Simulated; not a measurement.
# AuCNO: reading a single point

```
CELL_PARAMETERS angstrom
5.39553 0.00000 0.00000
0.00000 6.28181 0.00000
0.00000 0.00000 3.36765
ATOMIC_POSITIONS crystal
N 0.78650 0.25000 0.22110
N 0.21350 0.75000 0.77890
Au 0.00000 0.00000 0.00000
Au 0.00000 0.50000 0.00000
O 0.37720 0.25000 0.44150
O 0.62280 0.75000 0.55850
C 0.57920 0.25000 0.32590
C 0.42080 0.75000 0.67410
```

The numbers come from plane-wave PAW DFT: PBEsol, no spin polarisation, 420 eV, 5×4×8 Γ-centred k points, gaussian occupations (width 0.0147 eV). Nothing was relaxed.

(1) Is it stable against the elements?

(2) Metal or insulator? Give the gap.

(3) Give the Bader charges.

(4) Which orbitals make up the band edges?

Origin: a known structure type with other elements, at an estimated volume, so it need not be a known compound. Caveats: no spin-orbit coupling, which can shift this gap by tenths of an eV; atoms or cell far from equilibrium.

Answers

(1) -0.04 eV an atom against the elements' usual phases (free molecules for gases, crystals otherwise, with no correction for O₂ or N₂), too near zero to call. Relaxing would lower it.

(2) The gap is 2.29 eV, indirect (the least direct gap found is 2.54 eV).

(3) Bader charges in e: Au +0.48, C +2.07, N -1.36, O -1.19. In the mean C gives up most and N takes most.

(4) Within 0.7 eV of the edges, the states project mainly on Au d (56 %), Au s (14 %) and N p (14 %) below the gap and on Au s (42 %), C p (22 %) and O p (13 %) above it.

Run time: the run behind this (8 atoms in its input) took 2 min on one thread (processor not recorded). The program was a development build.
